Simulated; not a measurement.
Two free-standing sheets computed with an electronic-structure code: CaF2 (1T monolayer, relaxed with r2SCAN, a = 3.580 Å); ZrS2 (2H monolayer, relaxed with r2SCAN, a = 3.578 Å). Levels count from the vacuum; they are Kohn-Sham or hybrid levels of free sheets, without interface dipoles, strain from stacking or quasiparticle shifts. Simulated, non-magnetic, generated structures, which need not be known phases.

```tsv
level	CaF2 valence top (eV)	CaF2 conduction bottom (eV)	ZrS2 valence top (eV)	ZrS2 conduction bottom (eV)
r2SCAN	-9.26	-1.19	-7.16	-5.89
HSE06	-10.35	-1.26	-7.55	-5.75
PBE0	-10.77	-0.94	-7.93	-5.41
```

Work out the band offsets of the pair with HSE06.
Valence offset: -7.55 − (-10.35) = 2.80 eV, with ZrS2 on top. Conduction offset: |-1.26 − (-5.75)| = 4.49 eV, with ZrS2 lower.

Which type of alignment is that, and where do carriers collect?
Type I: both edges of ZrS2 lie inside the gap of CaF2, so electrons and holes collect in ZrS2. All levels in the table give this type.

What is the lattice mismatch?
(3.578 − 3.580)/3.580 = -0.1 %, small enough for a commensurate stack with little strain.

Do the edges of ZrS2 straddle the water redox levels at pH 0, −4.44 and −5.67 eV?
The conduction bottom, -5.75 eV, lies 1.31 eV below H⁺/H₂, and the valence top, -7.55 eV, 1.88 eV below O₂/H₂O: no.

Where an edge lies off the special points, it is a point of the mesh or the k point where a search put PBE's edge or least direct gap, reused for the other functionals, whose own edges may lie a little apart.

The meshes of the hybrids are coarse, so their gaps aren't converged to the digits shown.

Run times: 12 timed runs behind this (inputs of 3 atoms) needed 4.2 to 73 s of wall time each (median 25 s), on 2 threads of AMD EPYC 7R13 (Zen 3), plus one NVIDIA H100 GPU for 8 of the runs. Among them: PBE band structure (2 runs), 4.2 to 6.2 s each on 2 threads; PBE relaxation (2 runs), 28 to 73 s each on one NVIDIA H100 GPU, with 2 threads. The times give a sense of scale, and aren't a controlled comparison. The hosts were shared, so the times are rough. The program was a development build.
